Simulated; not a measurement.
Method: DFT PBE, scalar-relativistic, plane waves, PAW. Settings of the last relaxation (4-atom cell): 420 eV, 16×16×12 k points, Gaussian smearing of 0.10 eV, no spin polarisation.

Formation energies are uncorrected and count from the elements' standard states at the same level.

Q: Give a relaxed trial structure of a tetragonal metal that holds N and 2 more elements, with a formation energy near −2.02 eV/atom and about 10 Å³ per atom, in a cell of 4 atoms. Its symmetry should be P4/mmm (No. 123).

A: Ti₂NO, space group P4/mmm (No. 123). Ti on its first site is surrounded by 2 N at 2.13 Å and 4 O at 2.13 Å; around Ti on its second site lie 2 O at 2.13 Å and 4 N at 2.13 Å; around N lie 6 Ti at 2.13 Å; around O lie 6 Ti at 2.13 Å.

```
Ti N O
1.0
     3.01431    0.00000    0.00000
     0.00000    3.01431    0.00000
     0.00000    0.00000    4.26223
Ti N O
2 1 1
Cartesian
  0.0000 0.0000 0.0000
  1.5072 1.5072 2.1311
  0.0000 0.0000 2.1311
  1.5072 1.5072 0.0000
```

| Item | Value |
| --- | --- |
| Volume per atom | 9.68 Å³ |
| Density | 5.39 g/cm³ |
| Formation energy | −2.02 eV/atom |
| Gap on the 16×16×12 mesh of the 4-atom cell | 0 eV (a metal) |

It was reached by relaxing an invented guess, and it needn't be the stable form of this composition. Other answers may fit too; this one was computed.

An odd number of electrons in the primitive cell allows no gap without spin; a larger cell or a magnetic state could open one. A structure relaxed within its symmetry needn't be a true minimum. Another cell of Ti2NO relaxed alike, in R-3m, lies 89 meV/atom lower, so this cell isn't the stable form at this level.

Wall times with 4 atoms in the input, where recorded: PBE single point, 7.1 s; PBE cell relaxation (3 runs), 39 s to 2 min each. They ran on one thread of Intel Xeon Platinum 8375C (Ice Lake). Launch command: `dft run input.yaml --threads 1 --pin off --max-ram 2560MiB --backend cpu --events-out ev --progress --plain --runs-dir out`. This isn't a like-for-like benchmark. The hosts were shared, so the times are rough. The program was a development build.
